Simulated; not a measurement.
All numbers below come from an electronic-structure code, DFT PBE, scalar-relativistic, plane waves, PAW. Settings: cutoff 420 eV, Γ-centred meshes spaced at most about 0.3 Å⁻¹, and about 0.25 Å⁻¹ or finer for metals (2π included), Gaussian smearing. No spin polarisation.

Each guess is relaxed in cell and atoms at zero pressure, on a coarse mesh first where it starts far from rest and then on a converged one. The steps can't lower the symmetry of the start, but it can rise. Energies are static (0 K, no zero-point motion).

Two unrelaxed guesses for Cs5Yb:

A.

```
Cs Yb
1.0
     7.64104    0.00000    0.00000
    -3.82052    6.61733    0.00000
     0.00000    0.00000    6.05539
Cs Yb
5 1
Direct
  0.33333 0.66667 0.00000
  0.66667 0.33333 0.00000
  0.50000 0.00000 0.50000
  0.50000 0.50000 0.50000
  0.00000 0.50000 0.50000
  0.00000 0.00000 0.00000
```

B.

```
Cs Yb
1.0
     0.00000    5.16539    5.16539
     5.16539    0.00000    5.16539
     5.16539    5.16539    0.00000
Cs Yb
5 1
Direct
  0.12500 0.62500 0.62500
  0.62500 0.62500 0.62500
  0.62500 0.12500 0.62500
  0.62500 0.62500 0.12500
  0.25000 0.25000 0.25000
  0.00000 0.00000 0.00000
```

**Question.** Which guess leads to the lower structure, and by how much?

**Answer.** B ends lower, by 53 meV/atom. A: P6/mmm at 51.0 Å³/atom → P6/mmm (CaCu5 type) at 114.3 Å³/atom; B: F-43m at 45.9 Å³/atom → F-43m at 102.9 Å³/atom. Counting all near atoms (those within 1.25 times the shortest distance at each site; a plus sign parts nearer from farther groups; a slash parts the counts of unlike sites), the end of A has Cs 8/12, Yb 6+12 and the end of B has Cs 6+6/16, Yb 16. End of A. Conventional cell: a = 9.466 Å, c = 8.839 Å. Around Cs on a site of symmetry -6m2 lie 9 Cs at 5.20–5.47 Å and 3 Yb at 5.47 Å; Cs on a site of symmetry mmm is surrounded by 4 Cs at 4.73 Å and 4 Cs at 5.20 Å; Yb has 6 Cs at 5.47 Å. End of B. Conventional cell: a = 13.518 Å. Around Cs on a site of symmetry 3m lie 6 Cs at 4.75–4.81 Å, 3 Yb at 5.60 Å and 3 Cs at 5.61 Å; around Cs on a site of symmetry -43m lie 12 Cs at 5.61 Å and 4 Yb at 5.85 Å; around Yb lie 16 Cs at 5.60–5.85 Å.

Ends held by symmetry can be saddle points. Even the lowest of the cells shown lies +0.22 eV/atom against the elements. The 4f shell of Yb is treated without a Hubbard U.

Some candidate types were left out of the draw beforehand, so a known form may be missing.
